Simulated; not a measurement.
## Slab of fcc Al (111), 5 layers

The slab is cut from the fcc crystal, the stable phase, as relaxed on PAW files (15.91 Å³/atom), with 16 Å of vacuum and a dipole correction:

```xyz
5
Lattice="2.8229 0.0000 0.0000 -1.4115 2.4447 0.0000 0.0000 0.0000 25.2196" Properties=species:S:1:pos:R:3 pbc="T T T"
Al    2.1172    0.4075    8.0000
Al   -0.7057    2.0373   10.3049
Al    0.7057    1.2224   12.6098
Al    2.1172    0.4075   14.9147
Al   -0.7057    2.0373   17.2196
```

Computed with an electronic-structure code; functional r²SCAN, scalar-relativistic. Settings: a Γ-centred 13×13×1 k mesh, Fermi–Dirac smearing of 0.05 eV, no spin polarisation. Methods: LAPW: all electrons, basis error target 1 meV/atom; PAW: frozen-core files, cutoff 500 eV.

The bulk energy comes from a cell in the slab's orientation on a 13×13×5 mesh. The surface energy is (E(slab) − N·E(bulk))/2A at zero smearing, the mean of both faces; thin slabs carry quantum-size effects.

The PAW files were made under PBE.

Q: As cut, the LAPW slab lies 0.827 eV above 5 atoms of bulk. What surface energy is that?

A: Over two faces of 6.90 Å² it is 59.9 meV/Å², and times 16.02 J/m² per eV/Å² that gives γ = 0.959 J/m².

Q: What do relaxation and the other method give, and what work function comes out?

A: 

| method | γ as cut (J/m²) | γ relaxed (J/m²) | Φ as cut (eV) | Φ relaxed (eV) |
| --- | --- | --- | --- | --- |
| LAPW | 0.959 | 0.951 | 4.17 | 4.13 |
| PAW | 0.961 | 0.953 | 4.17 | 4.13 |

Q: How do the spacings between the planes relax?

A: From the bottom face up: d12 +1.8 % of 2.305 Å, d23 +0.8 % of 2.305 Å, d34 +0.8 % of 2.305 Å, d45 +1.8 % of 2.305 Å.

Q: What changes if the vacuum is set to 7 Å?

A: LAPW then gives: no gap, work function 3.62 (top) and 3.93 (bottom) eV; PAW: no gap, work function 3.78 eV. The program warns that the vacuum is too thin.

Q: A field of 0.5 V/Å is applied along the normal, atoms held. What follows?

A: LAPW finds an induced dipole of 0.2448 e·Å a cell (PAW 0.2448), that is 12.84 Å for 4πα over the area, against 9.34 Å between the outer atoms.

Q: A 2p core hole is made on one atom of each kind in every 1×1 cell (PAW hole dataset, neutral cell, valence without spin). What does it cost by layer?

A: layer 1 74.58 eV, layer 2 74.53 eV, layer 3 74.53 eV. Shifts between layers mean more than the absolute values, and a whole layer of holes screens otherwise than one hole.

Q: In the relaxed 1×1 cell, replace the outer, then the middle Al by Si, which changes a whole layer. What shift does this Z+1 picture give?

A: E(outer) − E(middle) = -0.02 eV by LAPW and -0.02 eV by PAW; a positive value puts the surface line at higher binding energy.

Time and hardware: 15 timed runs behind this (inputs of 3 to 5 atoms) took 2.5 to 39 s of wall time each (median 13 s), on 2 threads of Intel Xeon Platinum 8488C (Sapphire Rapids). Launch command: `dft run input.yaml --threads 2 --pin off --max-ram 4096MiB --backend cpu --events-out ev --progress --plain --runs-dir out`. The hosts were shared with other jobs. The program was a development build.
